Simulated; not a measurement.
Bands of HfTe$_{2}$

```
Hf Te
1.0
     0.00000    3.54693    3.54693
     3.54693    0.00000    3.54693
     3.54693    3.54693    0.00000
Hf Te
1 2
Cartesian
  0.0000 0.0000 0.0000
  1.7735 1.7735 1.7735
  5.3204 5.3204 5.3204
```

Atom numbers follow the list: Hf1, Te2, Te3.

The cell was built from the fluorite type and relaxed in the same program, and has space group Fm-3m; it needn't be a known or the stable phase.

Spin–orbit coupling is left out, though it moves levels of the heavy atoms by tenths of an eV or more.

Method: DFT, PBE, all-electron LAPW, scalar-relativistic.

Settings: a Γ-centred 9×9×9 k mesh, Fermi–Dirac smearing of 0.08 eV, basis error target 0.5 meV/atom, no spin polarisation.

Points in fractions of the reciprocal vectors of this cell: Γ (0, 0, 0), X (0.5, 0, 0.5), U (0.625, 0.25, 0.625), K (0.375, 0.375, 0.75), L (0.5, 0.5, 0.5), W (0.5, 0.25, 0.75). The path joins them by straight lines in the order Γ–X–U–K–Γ–L–W–X; legs that retrace an earlier one aren't tabulated. Energies are in eV from the Fermi level.

**Question.** List the levels at W between -5 and 4 eV.

**Answer.** -3.00 (×2), -1.38, 0.30, 0.74, 0.80, 2.08 (×2), 3.71, 3.84.

**Question.** List the levels at K between -5 and 4 eV.

**Answer.** -4.53, -4.14, -2.11, -1.54, 0.10, 0.38, 0.81, 1.94, 2.92, 3.18, 3.81.

**Question.** List the levels at L between -5 and 4 eV.

**Answer.** -3.83, -3.75 (×2), -2.67 (×2), -2.62, 0.38 (×2), 1.81, 3.84 (×2).

**Question.** What is the band gap?

**Answer.** none: bands cross the Fermi level, a metal.

The run behind this (3 atoms in its input) took 2.1 min on one thread of AMD EPYC 7R43 (Zen 3). Command: `dft run input.yaml --threads 1 --pin off --max-ram 3072MiB --backend cpu --events-out ev --progress --plain --runs-dir out`. The host was shared, and the program was a development build.
